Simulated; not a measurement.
Computed with DFT PBE, scalar-relativistic, plane waves, PAW. All cells share a 420 eV cutoff and Γ-centred k meshes spaced at most about 0.3 Å⁻¹ (2π included). No spin polarisation.

Temperature and zero-point effects are left out.

Question: Order these relaxed structures of Mg3CdSe4 by energy, lowest first, with the energy over the lowest of them.
A.

```cif
data_structure
_symmetry_space_group_name_H-M 'R-3m:H'
_symmetry_Int_Tables_number 166
_cell_length_a 3.9383
_cell_length_b 3.9383
_cell_length_c 38.6186
_cell_angle_alpha 90.000
_cell_angle_beta 90.000
_cell_angle_gamma 120.000
_cell_volume 518.73
loop_
_atom_site_label
_atom_site_type_symbol
_atom_site_symmetry_multiplicity
_atom_site_Wyckoff_symbol
_atom_site_fract_x
_atom_site_fract_y
_atom_site_fract_z
_atom_site_occupancy
Mg1 Mg 6 c 0.33333 0.66667 0.91520 1
Mg2 Mg 3 b 0.66667 0.33333 0.83333 1
Cd1 Cd 3 a 0.00000 0.00000 0.00000 1
Se1 Se 6 c 0.66667 0.33333 0.95577 1
Se2 Se 6 c 0.00000 0.00000 0.87424 1
```

B.

```cif
data_structure
_symmetry_space_group_name_H-M 'Amm2'
_symmetry_Int_Tables_number 38
_cell_length_a 4.2809
_cell_length_b 8.5531
_cell_length_c 12.0632
_cell_angle_alpha 90.000
_cell_angle_beta 90.000
_cell_angle_gamma 90.000
_cell_volume 441.69
loop_
_atom_site_label
_atom_site_type_symbol
_atom_site_symmetry_multiplicity
_atom_site_Wyckoff_symbol
_atom_site_fract_x
_atom_site_fract_y
_atom_site_fract_z
_atom_site_occupancy
Mg1 Mg 2 a 0.00000 0.50000 0.49922 1
Mg2 Mg 4 e 0.50000 0.74800 0.24991 1
Cd1 Cd 2 a 0.00000 0.50000 0.00076 1
Se1 Se 2 b 0.50000 0.50000 0.86896 1
Se2 Se 4 d 0.00000 0.24412 0.12799 1
Se3 Se 2 b 0.50000 0.50000 0.37526 1
```

Answer: B (0 meV/atom), A (56 meV/atom). Forms: B Amm2; A R-3m. Counting Se atoms around Cd and Mg (those within 1.25 times the shortest such distance or 1.15 times the sum of covalent radii, 1.27 where that leaves under three): B has Mg 4, Cd 4; A has Mg 6, Cd 6. Both come from invented guesses. Shaken at random and relaxed again, A came back. The lowest form computed isn't among them: it has Mg and Cd ordered on wurtzite sites, space group Pmn2_1 (No. 31), 27.6 Å³/atom and lies 4 meV/atom below the best shown.

Cells without such a test can be saddle points. Some candidate types were left out of the draw beforehand, so a known form may be missing.
